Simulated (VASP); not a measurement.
CrN:

```
Cr N
1.0
     2.60648    2.60648    0.00000
    -2.60648    2.60648    0.00000
     0.00000    0.00000    2.60648
Cr N
2 2
Direct
  0.00000 0.00000 0.00000
  0.50000 0.50000 0.00000
  0.50000 0.00000 0.50000
  0.00000 0.50000 0.50000
```

The cell comes from a database or a generator and needn't be the stable form of this composition.

Base run:

| Item | Value |
| --- | --- |
| Program | VASP 6.6.1 |
| Functional | PBEsol |
| Potentials or basis | VASP PAW PBE potentials, release 64 (Cr_pv, N) |
| Cutoff | 520 eV |
| k mesh | 5 × 5 × 7 |
| Occupations | gaussian, width 0.05 eV |
| Spin | collinear spin, antiferromagnetic start |
| Starting moments | [3.0, -3.0, 0.0, 0.0] μB |
| Hubbard terms | Cr d U = 2 eV |

Its results: band gap on the k mesh none (metal or under the smearing width); pressure -9.9 GPa; net moment 0.00 μB per cell; site moments Cr +2.82, -2.82; N +0.00 μB.

Problem. The run is repeated on the same cell with these changes: hubbard terms from Cr d U = 2 eV to Cr d U = 4 eV; further incar settings from ALGO = Fast; EDIFF = 1e-06 to ALGO = Fast; EDIFF = 1e-07; NBANDS = 29. What comes out?

Solution. Band gap on the k mesh none (metal or under the smearing width); pressure 2.8 GPa; net moment 0.00 μB per cell; site moments Cr +3.21, -3.21; N +0.00 μB.

Caveats: the PAW data sets were made with another functional, which shifts forces and pressure a little.

Not every run made on this cell is shown here.

Cost: of two timed runs behind this (PBEsol+U single point; inputs of 4 atoms), the shorter took 24 s of wall time and the longer 27 s, on one MPI rank of Intel Xeon 6975P-C (Granite Rapids). Launch command: `mpirun -np 1 vasp_std > vasp.out`. The hosts were shared, so the times are rough.
